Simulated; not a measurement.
## Charge transition levels of Na started in the widest void in β-Si3N4 (first site at 0.068, 0.075, 0.448 in fractions of the cell)

Supercell of 43 atoms (a = 7.625 Å, b = 7.625 Å, c = 8.731 Å, α = 90.00°, β = 90.00°, γ = 120.00°), the single k point (¼, ¼, ¼) without its symmetry partners, the program with PAW and plane waves, without spin–orbit coupling. Each charge state was relaxed with PBEsol; other functionals are single points on PBEsol atoms; where several starts ran, each row takes the lowest. The valence top and gap of the host come from its small cell on a dense mesh, with the band extrema sought between the mesh points, lined up by the mean potential. Energies hold the monopole and alignment terms (assumed dielectric constant 8) and put the Fermi level at the host's valence top.

PBEsol (host gap 4.19 eV):

```csv
charge,energy less that of q = +1 (eV),moment (μB),nearest atoms to the placed atom or the middle of the vacant sites (Å)
+1,0.000,0 (no spin),"N 2.48, N 2.49, N 2.49, N 2.49"
0,4.187,1.0,"N 2.43, N 2.47, N 2.47, N 2.48"
−1,7.558,0 (no spin),"N 2.36, N 2.44, N 2.48, N 2.50"
```

(1) Where do the PBEsol transition levels lie? A level (q/q′) is [E(q′) − E(q)]/(q − q′).

HSE06 (host gap 5.76 eV):

```
charge  energy less that of q = +1 (eV)  moment (μB)  nearest atoms to the placed atom or the middle of the vacant sites (Å)
    +1                            0.000  0 (no spin)                                          N 2.48, N 2.49, N 2.49, N 2.49
     0                            5.262          1.0                                          N 2.43, N 2.47, N 2.47, N 2.48
    −1                            9.703  0 (no spin)                                          N 2.36, N 2.44, N 2.48, N 2.50
```

(2) Where do the HSE06 transition levels lie? A level (q/q′) is [E(q′) − E(q)]/(q − q′).

r²SCAN (host gap 4.98 eV):

| charge | energy less that of q = +1 (eV) | moment (μB) | nearest atoms to the placed atom or the middle of the vacant sites (Å) |
| --- | --- | --- | --- |
| +1 | 0.000 | 0 (no spin) | N 2.48, N 2.49, N 2.49, N 2.49 |
| 0 | 4.580 | 1.0 | N 2.43, N 2.47, N 2.47, N 2.48 |

(3) Where do the r²SCAN transition levels lie? A level (q/q′) is [E(q′) − E(q)]/(q − q′).

(4) By HSE06 the formation energies against the elements at the valence top are -2.34 eV (q = +1), 2.92 eV (q = 0), 7.36 eV (q = −1). Which of these states is stable with the Fermi level 4.32 eV above the valence top?

Each state relaxed from few starts and may have missed a lower structure; the structure can change with the charge, also beyond the atoms listed.

The alignment term reaches 0.78 eV here, and the levels are uncertain by a good part of that.

Answers

(1) Among the charges computed, from the valence top: (+1/−1) at 3.78 eV. The state 0 is never the lowest among those computed.

(2) Among the charges computed, from the valence top: (+1/−1) at 4.85 eV. The state 0 is never the lowest among those computed.

(3) Among the charges computed, from the valence top: (+1/0) at 4.58 eV.

(4) E(q) + q·E_F gives 1.98 eV (q = +1), 2.92 eV (q = 0), 3.04 eV (q = −1), so q = +1 (charges beyond the list could lie lower).

Sodium in this void acts as a donor: Na⁺ is the lowest computed state over most of the gap in all three functionals, as expected for an alkali atom that readily gives up its 3s electron to reach a closed shell. The negative formation energy of Na⁺ at the valence top, -2.34 eV, means that such interstitials would compensate holes under sodium-rich conditions.

The direct (+1/−1) step in PBEsol and HSE06 implies that the second electron is bound more strongly than the first. This is unlikely to reflect a true Na⁻ ion, since the shortest Na–N distance shrinks from 2.48 to 2.36 Å as electrons are added, whereas a filled 3s shell should push the nitrogen neighbours away. The added electrons therefore probably occupy silicon-derived or conduction-like states, and the pairing may come from lattice relaxation or from treating spread-out charge as localised in a small cell. r²SCAN can't test the pairing, because its negative state is absent.

Run times: 22 of the runs behind this needed 0.2 to 77 s of wall time each (median 8.7 s), on 2 to 8 threads of Arm Neoverse V2 (where recorded), plus one NVIDIA GB200 or GB300 GPU for 3 of the runs. For example: PBEsol single point (5 runs), 0.2 to 6.9 s each on 7 to 8 threads, plus one NVIDIA GB300 GPU for one of the runs; PBEsol relaxation (43 atoms), 7.8 s on one NVIDIA GB200 GPU, with 8 threads; r2SCAN single point (7 runs), 0.5 to 25 s each on 2 to 8 threads; HSE06 single point (7 runs), 4.3 to 77 s each on 2 to 8 threads, plus one NVIDIA GB200 GPU for one of the runs. Launch command of the longest: `dft run in.yaml --threads 7 --pin off --max-ram 13300MiB --runs-dir r --events-out ev --progress --plain`. Each time covers all that its run computed. Some machines were shared with other jobs. The program was a development build.
